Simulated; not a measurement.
Level of theory: DFT PBE, scalar-relativistic, plane waves, PAW. Settings: cutoff 420 eV, Γ-centred meshes spaced at most about 0.3 Å⁻¹ (2π included), Gaussian smearing. No spin polarisation.

These are static total energies at zero pressure.

Task: Which of these relaxed structures of ZrH₂Cl₄ is the lowest in energy?
1.

```xyz
7
Lattice="-1.9030 4.7918 5.5722 1.9030 -4.7918 5.5722 1.9030 4.7918 -5.5722" Properties=species:S:1:pos:R:3 pbc="T T T"
Zr    0.0000    0.0000    0.0000
H     1.9030    0.0000    5.1965
H     0.0000    4.7918    0.3757
Cl    0.0000    0.0000    8.7678
Cl    0.0000    0.0000    2.3767
Cl    0.0000    3.0679    5.5722
Cl    1.9030    1.7238    0.0000
```

2.

```xyz
7
Lattice="-2.6151 2.6151 6.6668 2.6151 -2.6151 6.6668 2.6151 2.6151 -6.6668" Properties=species:S:1:pos:R:3 pbc="T T T"
Zr    0.0000    0.0000    0.0000
H     0.0000    0.0000    6.2957
H     0.0000    0.0000    7.0379
Cl    0.0000    0.0000    2.3637
Cl    0.0000    0.0000   10.9699
Cl    0.0000    2.6151    0.0000
Cl    2.6151    0.0000    0.0000
```

3.

```xyz
14
Lattice="9.3673 0.0000 0.0000 0.0000 8.2708 0.0000 -1.0580 0.0000 6.2665" Properties=species:S:1:pos:R:3 pbc="T T T"
Zr   -0.2645    1.2370    1.5666
Zr   -0.7935    7.0338    4.6999
H     4.1019    1.0918    5.0098
H     3.6785    1.0918    4.3899
H     4.2075    7.1790    1.2567
H     4.6309    7.1790    1.8766
Cl    7.7126    2.7384    0.4469
Cl    1.1257    2.7384    2.6864
Cl    7.4088    0.7960    3.3678
Cl    0.3715    0.7960    6.0320
Cl    0.5967    5.5324    5.8196
Cl    7.1836    5.5324    3.5801
Cl    0.9005    7.4748    2.8987
Cl    7.9378    7.4748    0.2345
```

Result: 3. The next of these, cell 1, lies 54 meV/atom higher. Forms: cell 3 P2/c; cell 1 Immm; cell 2 I4/mmm. Counting Cl or H atoms around Zr (for each partner element, those within 1.25 times its shortest distance or 1.15 times the sum of covalent radii, where it is the nearest in units of that sum or under 1.3): cell 3 has Zr 6; cell 1 has Zr 6; cell 2 has Zr 6. Cell 3 holds H–H pairs as short as in free H₂ molecules (shortest 0.75 Å); cell 1 holds H–H pairs as short as in free H₂ molecules (shortest 0.75 Å); cell 2 holds H–H pairs as short as in free H₂ molecules (shortest 0.74 Å). All come from invented guesses.

Weakly bound directions are ill-defined at this level, which has no dispersion term (P2/c, Immm, I4/mmm), and this can change margins and order among such cells. With hydrogen, zero-point motion can shift such differences by 10 meV/atom or more. Cells relaxed within their symmetry can be saddle points. Some types were kept out of the candidates beforehand, so the set may lack a known form.
